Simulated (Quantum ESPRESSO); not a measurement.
# In2Se2, 1 layer: a series in biaxial strain, part 6 of 9

Aim: how the results for In2Se2, 1 layer change with biaxial strain.

Quantum ESPRESSO 7.5; plane-wave DFT, PBE, GBRV ultrasoft pseudopotentials.

So far. Step 6 (Bands along a path, -4 %): Along this path the valence top lies at Γ and the conduction bottom at Γ. Step 8 (Band structure, -4 %): Along this path the valence top lies at Γ and the conduction bottom at Γ.

### 9. Relaxation with pw.x, -3 %

Level of this step: plane-wave DFT, PBE, GBRV ultrasoft pseudopotentials (Quantum ESPRESSO 7.5).

File m1.relax.in:

```
&control
  prefix = 'm1.relax'
  outdir = './out'
  pseudo_dir = './pseudo'
  nstep = 40
  forc_conv_thr = 0.0003
  calculation = 'relax'
  tstress = .true.
/
&system
  ibrav = 0
  nat = 4
  ntyp = 2
  ecutwfc = 50
  ecutrho = 250
  occupations = 'smearing'
  smearing = 'fd'
  degauss = 0.002
/
&electrons
  conv_thr = 1e-09
  mixing_beta = 0.4
  electron_maxstep = 120
  mixing_mode = 'plain'
/
&ions
/
ATOMIC_SPECIES
  Se  78.9710  se_pbe_v1.uspp.F.UPF
  In  114.8180  in_pbe_v1.4.uspp.F.UPF
CELL_PARAMETERS angstrom
  3.95822780340000 0.00000000000000 0.00000000000000
  -1.97911390170000 3.42792583229000 0.00000000000000
  0.00000000000000 0.00000000000000 20.14290946400000
ATOMIC_POSITIONS crystal
  Se  0.333333333300 0.666666666700 0.366554291900
  In  0.000000000000 0.000000000000 0.429924691000
  In  0.000000000000 0.000000000000 0.570075309000
  Se  0.333333333300 0.666666666700 0.633445708100
K_POINTS automatic
  12 12 1 0 0 0
```

Launch:

```
OMP_NUM_THREADS=1 mpirun -n 16 pw.x -nk 8 -in m1.relax.in > m1.relax.out
```

The log of the run:

```text
[banner, memory and clock lines left out]
Program PWSCF v.7.5 starts
[...]
Message from routine setup:
[...]
number of electrons       =        38.00
     number of Kohn-Sham states=           23
     kinetic-energy cutoff     =      50.0000  Ry
     charge density cutoff     =     250.0000  Ry
[...]
number of k points=    19  Fermi-Dirac smearing, width (Ry)=  0.0020
[...]
Dense  grid:   123137 G-vectors     FFT dimensions: (  40,  40, 192)
[...]
negative rho (up, down):  4.769E-04 0.000E+00
     Starting wfcs are   26 randomized atomic wfcs
[...]
negative rho (up, down):  4.176E-04 0.000E+00
[...]
estimated scf accuracy    <       4.02505995 Ry
[...]
negative rho (up, down):  4.611E-04 0.000E+00
[...]
estimated scf accuracy    <       0.09894663 Ry
[...]
negative rho (up, down):  5.057E-04 0.000E+00
[...]
estimated scf accuracy    <       0.05366666 Ry
[...]
negative rho (up, down):  5.422E-04 0.000E+00
[...]
estimated scf accuracy    <       0.00747045 Ry
[...]
negative rho (up, down):  5.555E-04 0.000E+00
[...]
estimated scf accuracy    <       0.00052313 Ry
[...]
negative rho (up, down):  5.654E-04 0.000E+00
[...]
estimated scf accuracy    <       0.00006500 Ry
[...]
negative rho (up, down):  5.698E-04 0.000E+00
[...]
estimated scf accuracy    <       0.00001584 Ry
[...]
negative rho (up, down):  5.715E-04 0.000E+00
[...]
estimated scf accuracy    <       0.00000427 Ry
[...]
negative rho (up, down):  5.734E-04 0.000E+00
[...]
estimated scf accuracy    <       0.00000030 Ry
[...]
negative rho (up, down):  5.746E-04 0.000E+00
[...]
estimated scf accuracy    <       0.00000003 Ry
[...]
negative rho (up, down):  5.752E-04 0.000E+00
[...]
estimated scf accuracy    <          4.5E-09 Ry
[...]
negative rho (up, down):  5.763E-04 0.000E+00
[...]
the Fermi energy is    -0.3261 ev
!    total energy              =    -354.31122444 Ry
     estimated scf accuracy    <          1.9E-10 Ry
     smearing contrib. (-TS)   =      -0.00000000 Ry
     internal energy E=F+TS    =    -354.31122444 Ry
[...]
one-electron contribution =   -1142.60896873 Ry
     hartree contribution      =     586.75674615 Ry
     xc contribution           =    -135.04908724 Ry
     ewald contribution        =     336.59008538 Ry
     convergence has been achieved in  12 iterations
     negative rho (up, down):  5.763E-04 0.000E+00
[...]
Total force =     0.037369     Total SCF correction =     0.000058
[...]
negative rho (up, down):  5.763E-04 0.000E+00
[...]
negative rho (up, down):  5.672E-04 0.000E+00
[...]
negative rho (up, down):  5.720E-04 0.000E+00
[...]
estimated scf accuracy    <       0.00056972 Ry
[...]
negative rho (up, down):  5.743E-04 0.000E+00
[...]
estimated scf accuracy    <       0.00060140 Ry
[...]
negative rho (up, down):  5.763E-04 0.000E+00
[...]
estimated scf accuracy    <       0.00000265 Ry
[...]
negative rho (up, down):  5.776E-04 0.000E+00
[...]
estimated scf accuracy    <       0.00000101 Ry
[...]
negative rho (up, down):  5.785E-04 0.000E+00
[...]
estimated scf accuracy    <       0.00000006 Ry
[...]
negative rho (up, down):  5.789E-04 0.000E+00
[...]
estimated scf accuracy    <          9.9E-09 Ry
[...]
negative rho (up, down):  5.796E-04 0.000E+00
[...]
the Fermi energy is    -0.3517 ev
!    total energy              =    -354.31235389 Ry
     estimated scf accuracy    <          2.9E-10 Ry
     smearing contrib. (-TS)   =      -0.00000000 Ry
     internal energy E=F+TS    =    -354.31235389 Ry
[...]
one-electron contribution =   -1142.88240666 Ry
     hartree contribution      =     586.88686599 Ry
     xc contribution           =    -135.03627960 Ry
     ewald contribution        =     336.71946638 Ry
     convergence has been achieved in   7 iterations
     negative rho (up, down):  5.796E-04 0.000E+00
[...]
Total force =     0.023238     Total SCF correction =     0.000045
[...]
negative rho (up, down):  5.796E-04 0.000E+00
[...]
negative rho (up, down):  5.696E-04 0.000E+00
[...]
negative rho (up, down):  5.740E-04 0.000E+00
[...]
estimated scf accuracy    <       0.00040657 Ry
[...]
negative rho (up, down):  5.763E-04 0.000E+00
[...]
estimated scf accuracy    <       0.00045679 Ry
[...]
negative rho (up, down):  5.784E-04 0.000E+00
[...]
estimated scf accuracy    <       0.00000254 Ry
[...]
negative rho (up, down):  5.798E-04 0.000E+00
[...]
estimated scf accuracy    <       0.00000089 Ry
[...]
negative rho (up, down):  5.807E-04 0.000E+00
[...]
estimated scf accuracy    <       0.00000006 Ry
[...]
negative rho (up, down):  5.812E-04 0.000E+00
[...]
estimated scf accuracy    <       0.00000001 Ry
[...]
negative rho (up, down):  5.814E-04 0.000E+00
[...]
estimated scf accuracy    <          2.4E-10 Ry
[...]
negative rho (up, down):  5.816E-04 0.000E+00
[...]
estimated scf accuracy    <          1.6E-10 Ry
[...]
negative rho (up, down):  5.819E-04 0.000E+00
[...]
the Fermi energy is    -0.3759 ev
!    total energy              =    -354.31297694 Ry
     estimated scf accuracy    <          2.5E-12 Ry
     smearing contrib. (-TS)   =      -0.00000000 Ry
     internal energy E=F+TS    =    -354.31297694 Ry
[...]
one-electron contribution =   -1142.52487262 Ry
     hartree contribution      =     586.70167452 Ry
     xc contribution           =    -135.02291531 Ry
     ewald contribution        =     336.53313647 Ry
     convergence has been achieved in   9 iterations
     negative rho (up, down):  5.819E-04 0.000E+00
[...]
Total force =     0.010874     Total SCF correction =     0.000004
[...]
negative rho (up, down):  5.819E-04 0.000E+00
[...]
negative rho (up, down):  5.741E-04 0.000E+00
[...]
negative rho (up, down):  5.771E-04 0.000E+00
[...]
estimated scf accuracy    <       0.00008887 Ry
[...]
negative rho (up, down):  5.787E-04 0.000E+00
[...]
estimated scf accuracy    <       0.00011480 Ry
[...]
negative rho (up, down):  5.804E-04 0.000E+00
[...]
estimated scf accuracy    <       0.00000154 Ry
[...]
negative rho (up, down):  5.815E-04 0.000E+00
[...]
estimated scf accuracy    <       0.00000045 Ry
[...]
negative rho (up, down):  5.822E-04 0.000E+00
[...]
estimated scf accuracy    <       0.00000002 Ry
[...]
negative rho (up, down):  5.825E-04 0.000E+00
[...]
estimated scf accuracy    <          4.3E-09 Ry
[...]
negative rho (up, down):  5.844E-04 0.000E+00
[...]
estimated scf accuracy    <          6.8E-10 Ry
[...]
negative rho (up, down):  5.844E-04 0.000E+00
[...]
estimated scf accuracy    <          2.7E-11 Ry
[...]
negative rho (up, down):  5.845E-04 0.000E+00
[...]
the Fermi energy is    -0.3902 ev
!    total energy              =    -354.31324613 Ry
     estimated scf accuracy    <          2.9E-12 Ry
     smearing contrib. (-TS)   =      -0.00000000 Ry
     internal energy E=F+TS    =    -354.31324613 Ry
[...]
one-electron contribution =   -1139.82292027 Ry
     hartree contribution      =     585.34756323 Ry
     xc contribution           =    -135.00763739 Ry
     ewald contribution        =     335.16974830 Ry
     convergence has been achieved in   8 iterations
     negative rho (up, down):  5.845E-04 0.000E+00
[...]
Total force =     0.007761     Total SCF correction =     0.000001
[...]
negative rho (up, down):  5.845E-04 0.000E+00
[...]
negative rho (up, down):  5.842E-04 0.000E+00
[...]
negative rho (up, down):  5.847E-04 0.000E+00
[...]
estimated scf accuracy    <       0.00008806 Ry
[...]
negative rho (up, down):  5.853E-04 0.000E+00
[...]
estimated scf accuracy    <       0.00008108 Ry
[...]
negative rho (up, down):  5.857E-04 0.000E+00
[...]
estimated scf accuracy    <       0.00000082 Ry
[...]
negative rho (up, down):  5.860E-04 0.000E+00
[...]
estimated scf accuracy    <       0.00000019 Ry
[...]
negative rho (up, down):  5.861E-04 0.000E+00
[...]
estimated scf accuracy    <       0.00000002 Ry
[...]
negative rho (up, down):  5.862E-04 0.000E+00
[...]
estimated scf accuracy    <          2.0E-09 Ry
[...]
negative rho (up, down):  5.862E-04 0.000E+00
[...]
estimated scf accuracy    <          4.2E-10 Ry
[...]
negative rho (up, down):  5.863E-04 0.000E+00
[...]
estimated scf accuracy    <          5.2E-11 Ry
[...]
negative rho (up, down):  5.863E-04 0.000E+00
[...]
the Fermi energy is    -0.3856 ev
!    total energy              =    -354.31333435 Ry
     estimated scf accuracy    <          1.6E-12 Ry
     smearing contrib. (-TS)   =      -0.00000000 Ry
     internal energy E=F+TS    =    -354.31333435 Ry
[...]
one-electron contribution =   -1137.87412530 Ry
     hartree contribution      =     584.37503406 Ry
     xc contribution           =    -135.00379454 Ry
     ewald contribution        =     334.18955143 Ry
     convergence has been achieved in   9 iterations
     negative rho (up, down):  5.863E-04 0.000E+00
[...]
Total force =     0.006991     Total SCF correction =     0.000007
[...]
negative rho (up, down):  5.863E-04 0.000E+00
[...]
negative rho (up, down):  5.865E-04 0.000E+00
[...]
negative rho (up, down):  5.861E-04 0.000E+00
[...]
estimated scf accuracy    <       0.00034521 Ry
[...]
negative rho (up, down):  5.870E-04 0.000E+00
[...]
estimated scf accuracy    <       0.00035808 Ry
[...]
negative rho (up, down):  5.877E-04 0.000E+00
[...]
estimated scf accuracy    <       0.00000180 Ry
[...]
negative rho (up, down):  5.881E-04 0.000E+00
[...]
estimated scf accuracy    <       0.00000047 Ry
[...]
negative rho (up, down):  5.883E-04 0.000E+00
[...]
estimated scf accuracy    <       0.00000002 Ry
[...]
negative rho (up, down):  5.884E-04 0.000E+00
[...]
estimated scf accuracy    <          2.0E-09 Ry
[...]
negative rho (up, down):  5.885E-04 0.000E+00
[...]
estimated scf accuracy    <          1.1E-10 Ry
[...]
negative rho (up, down):  5.885E-04 0.000E+00
[...]
estimated scf accuracy    <          3.5E-11 Ry
[...]
negative rho (up, down):  5.885E-04 0.000E+00
[...]
estimated scf accuracy    <          2.0E-11 Ry
[...]
negative rho (up, down):  5.886E-04 0.000E+00
[...]
the Fermi energy is    -0.3751 ev
!    total energy              =    -354.31344768 Ry
     estimated scf accuracy    <          3.8E-13 Ry
     smearing contrib. (-TS)   =      -0.00000000 Ry
     internal energy E=F+TS    =    -354.31344768 Ry
[...]
one-electron contribution =   -1134.59169567 Ry
     hartree contribution      =     582.73772074 Ry
     xc contribution           =    -134.99871480 Ry
     ewald contribution        =     332.53924205 Ry
     convergence has been achieved in  10 iterations
     negative rho (up, down):  5.886E-04 0.000E+00
[...]
Total force =     0.004883     Total SCF correction =     0.000003
[...]
negative rho (up, down):  5.886E-04 0.000E+00
[...]
negative rho (up, down):  5.884E-04 0.000E+00
[...]
negative rho (up, down):  5.869E-04 0.000E+00
[...]
estimated scf accuracy    <       0.00081356 Ry
[...]
negative rho (up, down):  5.877E-04 0.000E+00
[...]
estimated scf accuracy    <       0.00088693 Ry
[...]
negative rho (up, down):  5.884E-04 0.000E+00
[...]
estimated scf accuracy    <       0.00000358 Ry
[...]
negative rho (up, down):  5.889E-04 0.000E+00
[...]
estimated scf accuracy    <       0.00000108 Ry
[...]
negative rho (up, down):  5.890E-04 0.000E+00
[...]
estimated scf accuracy    <       0.00000004 Ry
[...]
negative rho (up, down):  5.891E-04 0.000E+00
[...]
estimated scf accuracy    <          3.6E-09 Ry
[...]
negative rho (up, down):  5.891E-04 0.000E+00
[...]
estimated scf accuracy    <          1.6E-10 Ry
[...]
negative rho (up, down):  5.892E-04 0.000E+00
[...]
estimated scf accuracy    <          5.0E-11 Ry
[...]
negative rho (up, down):  5.892E-04 0.000E+00
[...]
estimated scf accuracy    <          2.9E-11 Ry
[...]
negative rho (up, down):  5.892E-04 0.000E+00
[...]
the Fermi energy is    -0.3578 ev
!    total energy              =    -354.31351617 Ry
     estimated scf accuracy    <          9.9E-13 Ry
     smearing contrib. (-TS)   =      -0.00000000 Ry
     internal energy E=F+TS    =    -354.31351617 Ry
[...]
one-electron contribution =   -1130.02492639 Ry
     hartree contribution      =     580.46039337 Ry
     xc contribution           =    -134.99308041 Ry
     ewald contribution        =     330.24409726 Ry
     convergence has been achieved in  10 iterations
     negative rho (up, down):  5.892E-04 0.000E+00
[...]
Total force =     0.001212     Total SCF correction =     0.000005
[...]
negative rho (up, down):  5.892E-04 0.000E+00
[...]
negative rho (up, down):  5.895E-04 0.000E+00
[...]
negative rho (up, down):  5.893E-04 0.000E+00
[...]
estimated scf accuracy    <       0.00000615 Ry
[...]
negative rho (up, down):  5.892E-04 0.000E+00
[...]
estimated scf accuracy    <       0.00000672 Ry
[...]
negative rho (up, down):  5.892E-04 0.000E+00
[...]
estimated scf accuracy    <       0.00000002 Ry
[...]
negative rho (up, down):  5.892E-04 0.000E+00
[...]
estimated scf accuracy    <          6.1E-09 Ry
[...]
negative rho (up, down):  5.891E-04 0.000E+00
[...]
estimated scf accuracy    <          2.1E-10 Ry
[...]
negative rho (up, down):  5.891E-04 0.000E+00
[...]
estimated scf accuracy    <          5.3E-11 Ry
[...]
negative rho (up, down):  5.891E-04 0.000E+00
[...]
the Fermi energy is    -0.3557 ev
!    total energy              =    -354.31351777 Ry
     estimated scf accuracy    <          1.8E-12 Ry
     smearing contrib. (-TS)   =      -0.00000000 Ry
     internal energy E=F+TS    =    -354.31351777 Ry
[...]
one-electron contribution =   -1129.78915934 Ry
     hartree contribution      =     580.34317836 Ry
     xc contribution           =    -134.99340701 Ry
     ewald contribution        =     330.12587022 Ry
     convergence has been achieved in   7 iterations
     negative rho (up, down):  5.891E-04 0.000E+00
[...]
Total force =     0.000398     Total SCF correction =     0.000005
[...]
negative rho (up, down):  5.891E-04 0.000E+00
[...]
```

Run time: 78 s. Hardware: 16 MPI ranks of Arm Neoverse V2, shared host; peak memory 1.6 GiB.

The steps of the relaxation:

```csv
step,energy less that of the first step (eV),largest force (eV/Å)
1,0.0000,0.4898
2,-0.0154,0.3326
3,-0.0238,0.1937
4,-0.0265,0.1112
5,-0.0275,0.1296
6,-0.0287,0.1228
7,-0.0302,0.0883
8,-0.0312,0.0197
9,-0.0312,0.0058
```

The atoms that moved most (Å):

```csv
atom,dx,dy,dz,length
Se4,0.000,0.000,0.063,0.063
Se1,0.000,0.000,-0.063,0.063
```

Final coordinates:

```xyz
4
Lattice="3.9582 0.0000 0.0000 -1.9791 3.4279 0.0000 0.0000 0.0000 20.1429" Properties=species:S:1:pos:R:3
Se    0.0000    2.2853    7.3210
In    0.0000    0.0000    8.6643
In    0.0000    0.0000   11.4786
Se    0.0000    2.2853   12.8219
```

The relaxation lowers the energy by 8 meV an atom.

Numbers from this step:

```
free energy  : -4820.6810 eV
Fermi energy : -0.3557 eV
```

### 10. SCF with pw.x, -3 %

File m1.scf.in:

```
&control
  prefix = 'm1.scf'
  outdir = './out'
  pseudo_dir = './pseudo'
  calculation = 'scf'
  tprnfor = .true.
/
&system
  ibrav = 0
  nat = 4
  ntyp = 2
  ecutwfc = 40
  ecutrho = 200
  occupations = 'smearing'
  smearing = 'fd'
  degauss = 0.002
  nbnd = 23
/
&electrons
  conv_thr = 1e-09
  mixing_beta = 0.4
  electron_maxstep = 120
  mixing_mode = 'plain'
/
ATOMIC_SPECIES
  Se  78.9710  se_pbe_v1.uspp.F.UPF
  In  114.8180  in_pbe_v1.4.uspp.F.UPF
CELL_PARAMETERS angstrom
  3.95822780340000 0.00000000000000 0.00000000000000
  -1.97911390170000 3.42792583229000 0.00000000000000
  0.00000000000000 0.00000000000000 20.14290946400000
ATOMIC_POSITIONS crystal
  Se  0.333333333300 0.666666666700 0.363450995200
  In  0.000000000000 0.000000000000 0.430142454300
  In  0.000000000000 0.000000000000 0.569857545700
  Se  0.333333333300 0.666666666700 0.636549004800
K_POINTS automatic
  12 12 1 0 0 0
```

Launch:

```
OMP_NUM_THREADS=1 mpirun -n 16 pw.x -nk 8 -in m1.scf.in > m1.scf.out
```

The log of the run:

```text
[banner, memory and clock lines left out]
Program PWSCF v.7.5 starts
[...]
Message from routine setup:
[...]
number of electrons       =        38.00
     number of Kohn-Sham states=           23
     kinetic-energy cutoff     =      40.0000  Ry
     charge density cutoff     =     200.0000  Ry
[...]
number of k points=    19  Fermi-Dirac smearing, width (Ry)=  0.0020
[...]
Dense  grid:    88083 G-vectors     FFT dimensions: (  36,  36, 180)
[...]
negative rho (up, down):  2.910E-04 0.000E+00
     Starting wfcs are   26 randomized atomic wfcs
[...]
negative rho (up, down):  2.257E-04 0.000E+00
[...]
estimated scf accuracy    <       4.09453190 Ry
[...]
negative rho (up, down):  2.356E-04 0.000E+00
[...]
estimated scf accuracy    <       0.16962978 Ry
[...]
negative rho (up, down):  2.725E-04 0.000E+00
[...]
estimated scf accuracy    <       0.11261169 Ry
[...]
negative rho (up, down):  3.350E-04 0.000E+00
[...]
estimated scf accuracy    <       0.00817676 Ry
[...]
negative rho (up, down):  3.107E-04 0.000E+00
[...]
estimated scf accuracy    <       0.00066800 Ry
[...]
negative rho (up, down):  3.110E-04 0.000E+00
[...]
estimated scf accuracy    <       0.00003904 Ry
[...]
negative rho (up, down):  3.076E-04 0.000E+00
[...]
estimated scf accuracy    <       0.00001245 Ry
[...]
negative rho (up, down):  3.074E-04 0.000E+00
[...]
estimated scf accuracy    <       0.00000325 Ry
[...]
negative rho (up, down):  3.080E-04 0.000E+00
[...]
estimated scf accuracy    <       0.00000013 Ry
[...]
negative rho (up, down):  3.085E-04 0.000E+00
[...]
estimated scf accuracy    <       0.00000002 Ry
[...]
negative rho (up, down):  3.088E-04 0.000E+00
[...]
estimated scf accuracy    <          2.5E-09 Ry
[...]
negative rho (up, down):  3.095E-04 0.000E+00
[...]
the Fermi energy is    -0.3551 ev
!    total energy              =    -354.30599253 Ry
     estimated scf accuracy    <          9.6E-11 Ry
     smearing contrib. (-TS)   =      -0.00000000 Ry
     internal energy E=F+TS    =    -354.30599253 Ry
[...]
one-electron contribution =   -1129.77651502 Ry
     hartree contribution      =     580.33642733 Ry
     xc contribution           =    -134.99177510 Ry
     ewald contribution        =     330.12587027 Ry
     convergence has been achieved in  12 iterations
     negative rho (up, down):  3.095E-04 0.000E+00
[...]
Total force =     0.000291     Total SCF correction =     0.000026
[...]
```

It took 6.8 s on 16 MPI ranks; peak memory 1.4 GiB.

Numbers from this step:

```
free energy                          : -4820.5786 eV
Fermi energy                         : -0.3551 eV
valence top, on the run's zero       : -1.202 eV
conduction bottom, on the run's zero : 0.7068 eV
gap by band count                    : 1.909 eV
```

(Part 6 of 9 ends here.)

[Logs are printed without paths, hosts, clocks, repeated set-up lines and the standing remarks that a program may print on its own settings, such as how far it seeks lower states.]

[Hosts, paths, dates, database ids (printed as entryN), source tags and the programs' standing remarks are cut or masked in the printed files.]

[Maps of the electrostatic potential energy from the unnamed code leave out the sawtooth potential of an applied field or a dipole correction, so their vacuum need not be flat; planar profiles and work functions include it.]
